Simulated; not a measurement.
Suppose SrTe takes space group P6_3/mmc (No. 194), with Sr on 2d; Te on 2a. The cell of SrTe is invented: close-packed metal layers stacked AB, with sites between them filled layer by layer (elements of the layers in order: Sr Sr).

The calculation used DFT PBE, scalar-relativistic, plane waves, PAW. Cutoff 420 eV, Γ-centred mesh, Gaussian smearing, no spin polarisation.

The zero of energy is the elements' standard structures at the same level; no fitted shifts are applied.

Problem. Give the relaxed lattice parameters and positions.

Solution.

Space group P6_3/mmc (No. 194). a = 4.616 Å, b = 4.616 Å, c = 8.277 Å, α = 90.00°, β = 90.00°, γ = 120.00°
```
atom  site  symmetry       x       y       z
  Sr    2d      -6m2  0.3333  0.6667  0.7500
  Te    2a      -3m.  0.0000  0.0000  0.0000
```

It has the anti-nickel arsenide type. Around Sr lie 6 Te at 3.37 Å; Te has 6 Sr at 3.37 Å. Another local minimum with the same sites may exist.

Problem. Where does its energy lie, and is it a metal?

Solution. The energy over the elements is −1.643 eV/atom and the gap on the 6×6×4 mesh of the 4-atom cell is 1.45 eV. Whether it is stable depends on the other phases of the system, which aren't compared here.

The last run used Gaussian smearing of 0.02 eV. Spin–orbit coupling, which can matter for Te, is left out. Kohn–Sham gaps at this level usually fall short of measured ones. The missing spin–orbit coupling can work the other way here. The reference form of Te is held partly by dispersion forces, which this level lacks. A later test with randomly moved atoms came back to the same energy, though modes that don't fit the test's cell weren't probed.

Wall-clock times with 4 atoms in the input, where recorded: PBE single point, 6.1 s; PBE cell relaxation (2 runs), 24 to 46 s each. They ran on one thread of Arm Neoverse N1. Launch command: `dft run input.yaml --threads 1 --pin off --max-ram 2048MiB --backend cpu --events-out ev --progress --plain --runs-dir out`. Each time covers all that its run computed. The hosts were shared with other jobs. The program was a development build.
